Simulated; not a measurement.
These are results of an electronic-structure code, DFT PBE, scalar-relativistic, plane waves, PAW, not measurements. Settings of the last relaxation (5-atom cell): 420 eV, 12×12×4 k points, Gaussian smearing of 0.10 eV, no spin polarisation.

Formation energies are uncorrected and count from the elements' standard states at the same level.

Question: Give a relaxed trial structure of a trigonal metal that holds F and 1 more element, with a formation energy near −1.72 eV/atom and about 19 Å³ per atom, in a cell of 5 atoms. Its symmetry should be P-3m1 (No. 164).

Answer: Hf₃F₂, space group P-3m1 (No. 164). Hf on a site of symmetry 3m has 3 F at 2.29 Å and 9 Hf at 3.08–3.21 Å; Hf on a site of symmetry -3m has 12 Hf at 3.08–3.21 Å; F has 3 Hf at 2.29 Å.

```
Hf F
1.0
     3.20936    0.00000    0.00000
    -1.60468    2.77938    0.00000
     0.00000    0.00000   10.49545
Hf F
3 2
Direct
  0.33333 0.66667 0.23438
  0.66667 0.33333 0.76562
  0.00000 0.00000 0.00000
  0.66667 0.33333 0.36219
  0.33333 0.66667 0.63781
```

- Volume per atom: 18.7 Å³
- Density: 10.2 g/cm³
- Energy over the elements: −1.72 eV/atom
- Gap on the 12×12×4 mesh of the 5-atom cell: 0 eV (a metal)

It was reached by relaxing an invented guess, and it needn't be the stable form of this composition. Other answers may fit too; this one was computed.

Weakly bound directions are ill-defined at this level, which has no dispersion term. These runs have no spin–orbit coupling, which can matter for Hf. A later test with randomly moved atoms came back to the same energy, though modes that don't fit the test's cell weren't probed.

Of two of the runs behind this (PBE cell relaxation; inputs of 5 atoms), the shorter took 34 s of wall time and the longer 11 min, on one thread of Intel Xeon at 2.5 GHz (Skylake/Cascade Lake). Launch command: `dft run input.yaml --threads 1 --pin off --max-ram 2560MiB --backend cpu --events-out ev --progress --plain --runs-dir out`. The hosts were shared with other jobs. The program was a development build.
